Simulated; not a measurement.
TiS, 2 atoms in the cell. Symmetry: Pm-3m, No. 221, cubic system. The conventional cell has a = 3.248 Å, b = 3.248 Å, c = 3.248 Å, α = 90.00°, β = 90.00°, γ = 90.00°. Ti (site symmetry m-3m) is surrounded by 8 S at 2.81 Å. S (site symmetry m-3m) has 8 Ti at 2.81 Å as nearest neighbours. The cell comes from a database or a generator and needn't be the stable form of this composition.

* Program: an electronic-structure code
* Task: single point
* Functional: PBE
* Potentials or basis: all-electron PAW datasets made for the crystal
* Cutoff: 280 eV (chosen from the basis error)
* k mesh: 4 × 4 × 4
* Occupations: fermi-dirac, width 0.05 eV
* Spin: no spin polarisation

Potentials or basis: all-electron PAW datasets made for the crystal.

Launch:

```sh
$ dft run input.yaml --threads 1 --pin off --max-ram 3072MiB --backend cpu --events-out ev --progress --plain --runs-dir out
```

Hardware: 1 thread of Arm Neoverse V1, with other jobs on the host.

Problem. How long does it take, and how much memory?

Solution. It took 2.8 s on 1 thread of Arm Neoverse V1 (shared host), peak memory 0.41 GiB. Counts: scf iterations 8, plane waves 365, k points 10, bands 11.
